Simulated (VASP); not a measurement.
## VASP inputs for CsBr (zincblende)

INCAR

```
PREC = Accurate
SIGMA = 0.01
IBRION = -1
ISIF = 2
LWAVE = .FALSE.
NBANDS = 15
LASPH = .TRUE.
NSW = 0
EDIFF = 1E-7
ENCUT = 520
GGA = PS
ISMEAR = 0
NELM = 120
LREAL = .FALSE.
LCHARG = .FALSE.
```

KPOINTS

```
KPOINTS created by Atomic Simulation Environment
0
Gamma
6 6 6
0 0 0
```

KPOINTS_OPT

```
special points
6
Reciprocal
0.0000000000 0.0000000000 0.0000000000 1
0.5000000000 0.0000000000 0.5000000000 1
0.5000000000 0.2500000000 0.7500000000 1
0.3750000000 0.3750000000 0.7500000000 1
0.5000000000 0.5000000000 0.5000000000 1
0.6250000000 0.2500000000 0.6250000000 1
```

POSCAR

```
Cs Br
 1.0000000000000000
     0.0000000000000000    4.0917654565287211    4.0917654565287211
     4.0917654565287211    0.0000000000000000    4.0917654565287211
     4.0917654565287211    4.0917654565287211    0.0000000000000000
 Cs  Br
   1   1
Cartesian
  0.0000000000000000  0.0000000000000000 -0.0000000000000000
  2.0458827282643606  2.0458827282643606  2.0458827282643606
```

VASP ran with the recommended PBE PAW datasets (16 valence electrons in the cell).

Question: What does this run give?

Answer: gap between bands v and c 4.04 eV; least direct gap 4.23 eV; pressure -0.4 GPa.

Band v is the last that the valence electrons fill when counted band by band, and c is the next. Levels in eV from the top of v:

| point | v−1 | v | c | c+1 |
| --- | --- | --- | --- | --- |
| Γ | -0.19 | -0.19 | 4.04 | 7.11 |
| X | 0.00 | 0.00 | 5.65 | 6.03 |
| W | -0.11 | 0.00 | 5.67 | 6.03 |
| K | -0.05 | -0.03 | 5.65 | 6.16 |
| L | -0.11 | -0.11 | 5.84 | 6.25 |

Time and hardware: the PBEsol single point behind this (2 atoms in its input) took 58 s (wall time) on one MPI rank of Intel Xeon Platinum 8488C. Command: `mpirun -np 1 vasp_std`. The host was shared with other jobs.
